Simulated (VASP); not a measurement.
# MoTe₂: options of its dispersion term

MoTe₂, P6_3/mmc (no. 194), 6 atoms in the cell. PBE with TS with self-consistent screening; PAW potentials Te, Mo_sv (PBE set). VASP 6.6.1.

Wanted: energy within 2 meV/atom; pressure within 0.1 GPa.

POSCAR:
```
Te2Mo
1.0
    3.5182000000      0.0000000000      0.0000000000
   -1.7591000000      3.0468505756      0.0000000000
    0.0000000000      0.0000000000     13.9736000000
Te Mo
4 2
Direct
    0.6666666667      0.3333333333      0.3790000000
    0.3333333333      0.6666666667      0.8790000000
    0.6666666667      0.3333333333      0.1210000000
    0.3333333333      0.6666666667      0.6210000000
    0.6666666667      0.3333333333      0.7500000000
    0.3333333333      0.6666666667      0.2500000000
```

## Self-consistent screening

| Self-consistent screening | Energy less reference (meV/atom) | Pressure (GPa) | SCF iterations |
|---|---|---|---|
| default | 0.0 | 0.72 | 18 |
| SCSRAD = 30 | 0.1 | 0.73 | 18 |
| SCSRAD = 60 | 0.0 | 0.73 | 18 |
| LSCALER0 = F | 198.3 | 2.78 | 18 |

Chosen: default.

## The input

INCAR:
```
  PREC = Accurate
  ENCUT = 520
  EDIFF = 1E-7
  ISMEAR = 0
  SIGMA = 0.02
  LREAL = F
  LASPH = T
  ALGO = Normal
  NELM = 100
  ISIF = 2
  LWAVE = F
  LCHARG = F
  IVDW = 2
  LVDWSCS = T
```

KPOINTS:
```
k-points
0
Gamma
  6 6 2
```

Commands:
```
cat potpaw_PBE.64/Te/POTCAR potpaw_PBE.64/Mo_sv/POTCAR > POTCAR
mpirun -np 1 vasp_std > vasp.out
```

Limits: the k mesh, the cutoff and the smearing weren't tested, and some of these options change the model, not its accuracy.

The chosen input took VASP 6.6.1 75 s on 1 core (AMD EPYC 9R45 (Zen 5)), a shared host.
